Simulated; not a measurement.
Theory: DFT PBE, scalar-relativistic, plane waves, PAW. The screen uses 420 eV, coarse Γ-centred meshes (up to 0.6 Å⁻¹ on the start cell), Gaussian smearing of 0.2 eV, tolerances of 0.08 eV/Å and 0.8 GPa and 16 steps at most, with the symmetry of each start kept. No spin polarisation. Energies are free energies per atom, good to about 0.1 eV/atom between metallic cells, end volumes are rough, and groups of ends are read at 0.1 Å.

Two unrelaxed guesses for Sb₃Se₂:

A.

```xyz
10
Lattice="0.0000 4.7990 7.2182 4.5420 0.0000 7.2182 4.5420 4.7990 0.0000" Properties=species:S:1:pos:R:3 pbc="T T T"
Sb    1.7787    4.7990    6.1904
Sb    1.7787    4.7990    8.2461
Sb    7.3054    4.7990    8.2461
Sb    7.3054    4.7990    6.1904
Sb    4.5420    4.7990   12.3648
Sb    4.5420    4.7990    2.0716
Se    2.2710    2.3995    3.6091
Se    6.8130    7.1985   10.8274
Se    4.5420    6.8364    7.2182
Se    4.5420    2.7616    7.2182
```

B.

```xyz
5
Lattice="5.5175 0.0000 0.0000 0.0000 5.5175 0.0000 0.0000 0.0000 5.5175" Properties=species:S:1:pos:R:3 pbc="T T T"
Sb    0.0000    2.7588    2.7588
Sb    2.7588    0.0000    2.7588
Sb    2.7588    2.7588    0.0000
Se    0.0000    0.0000    0.0000
Se    2.7588    2.7588    2.7588
```

Question: Compare their energies before and after the relaxation.

Answer: As given, B is lower by 3.08 eV/atom. Relaxed, A is lower by 0.63 eV/atom, so the order turns round. A goes from Fmmm at 31.5 Å³/atom to Fmmm at 28.1 Å³/atom and gains 3.73 eV/atom. B goes from Pm-3m at 33.6 Å³/atom to Pm-3m at 31.0 Å³/atom and gains 0.03 eV/atom. The closest pair in A goes from Sb–Sb at 2.06 Å to Sb–Se at 2.74 Å. The closest pair in B goes from Sb–Se at 2.76 Å to Sb–Se at 2.69 Å. At the end: counting Se atoms around Sb (those within 1.25 times the shortest such distance or 1.15 times the sum of covalent radii, 1.27 where that leaves under three; a plus sign parts nearer from farther groups; a slash parts the counts of unlike sites), A has Sb 2/2+2 and B has Sb 2. The lowest end among all the guesses of this search lies 0.18 eV/atom under the better of the two.

Spin–orbit coupling, which can matter for Sb, is left out.

Of two of the runs behind this (PBE cell relaxation; inputs of 5 to 10 atoms), the shorter needed 4.8 s of wall time and the longer 2.3 min, on one thread of Intel Xeon 6975P-C (Granite Rapids). Launch command: `dft run input.yaml --threads 1 --pin off --max-ram 2560MiB --backend cpu --events-out ev --progress --plain --runs-dir out`. The hosts were shared with other jobs. The program was a development build.
